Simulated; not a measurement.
**Ta2AlN2: competing structures**

All numbers below come from DFT PBE, scalar-relativistic, plane waves, PAW. Settings: cutoff 420 eV, Γ-centred meshes spaced at most about 0.3 Å⁻¹, and about 0.25 Å⁻¹ or finer for metals (2π included), Gaussian smearing. No spin polarisation.

Energies over the elements count from the elements' standard structures at the same level (N₂ as a molecule), with no fitted energy shifts.

All energies are static (0 K, no zero-point motion). Only the structures computed here compete, so a lower one can exist. For metals, differences of a few meV/atom aren't resolved. Spin–orbit coupling, which can matter for Ta, is left out. A magnetic state wasn't ruled out in cells without spin, among them I4/mmm, P4/mmm, Cmmm at 13.7 Å³/atom, P-4m2, P6/mmm at 15.5 Å³/atom and others.

Invented guesses were relaxed alike, and ends that match in structure were merged. ΔE counts from the first row. Coordination counts N atoms around Al and Ta (those within 1.25 times the shortest such distance or 1.15 times the sum of covalent radii; a plus sign parts nearer from farther groups; the shortest distance is added where it is long for a bond; a slash parts the counts of unlike sites). The ends were matched against large subsets of the Crystallography Open Database and the Materials Project, so a missing match doesn't prove that a structure is unreported.

| # | reached from | type and space group | atoms | Å³/atom | coordination | ΔE (meV/atom) | gap on mesh (eV) | in databases |
| --- | --- | --- | --- | --- | --- | --- | --- | --- |
| 1 | Ba2ZnN2 type (I4/mmm) | I4/mmm (No. 139) | 5 | 14.7 | Ta 5, Al 8 from 3.6 Å | 0 | 0.00 | no match |
| 2 | random cell | P4/mmm (No. 123) | 5 | 11.5 | Ta 1+4, Al 4 | 304 | 0.00 | no match |
| 3 | CdN2Cl2 type (Cmmm) | Cmmm (No. 65) | 5 | 13.7 | Ta 4, Al 2 | 607 | 0.00 | no match |
| 4 | random cell | P-4m2 (No. 115) | 5 | 17.3 | Ta 2+2, Al 2 | 607 | 0.00 | no match |
| 5 | random cell | P6/mmm (No. 191) | 5 | 15.5 | Ta 2, Al 6 from 2.7 Å | 1121 | 0.00 | no match |
| 6 | random cell | P6/mmm (No. 191) | 5 | 15.6 | Ta 6, Al 12 from 4.4 Å | 1409 | 0.00 | no match |
| 7 | random cell | Cmmm (No. 65) | 5 | 15.6 | Ta 4/4+8 from 3.4 Å, Al 2 | 1677 | 0.00 | no match |

The lowest: Space group I4/mmm (No. 139), tetragonal, a = 3.014 Å, c = 16.226 Å. Ta has 5 N at 2.13–2.25 Å, 1 Al at 2.98 Å and 8 Ta at 3.01–3.02 Å; around Al lie 2 Ta at 2.98 Å and 4 Al at 3.01 Å; N has 5 Ta at 2.13–2.25 Å. Its energy over the elements is −0.51 eV/atom. It lies below the elements, which doesn't yet make it stable against other compounds or structures. An observed structure of this formula, if there is one, may be missing.

```
CELL_PARAMETERS angstrom
-1.50715 1.50715 8.11294
1.50715 -1.50715 8.11294
1.50715 1.50715 -8.11294
ATOMIC_POSITIONS crystal
Ta 0.18392 0.18392 0.00000
Ta 0.81608 0.81608 0.00000
Al 0.00000 0.00000 0.00000
N 0.32228 0.32228 0.00000
N 0.67771 0.67771 0.00000
```

The second: Space group P4/mmm (No. 123), tetragonal, a = 2.806 Å, c = 7.288 Å. Ta has 1 N at 2.16 Å, 4 N at 2.48 Å, 5 Ta at 2.81–2.96 Å and 4 Al at 2.93 Å; around Al lie 4 N at 1.98 Å, 4 Al at 2.81 Å and 8 Ta at 2.93 Å; N on its first site has 4 Al at 1.98 Å and 2 Ta at 2.16 Å; around N on its second site lie 8 Ta at 2.48 Å and 4 N at 2.81 Å. Counting N atoms around Al and Ta, the first has Ta 5, Al 8 from 3.6 Å and the second has Ta 1+4, Al 4. Cells relaxed within their symmetry can be saddle points. Some structure types and database cells were kept out of the candidates from the start, so a known form may be missing.
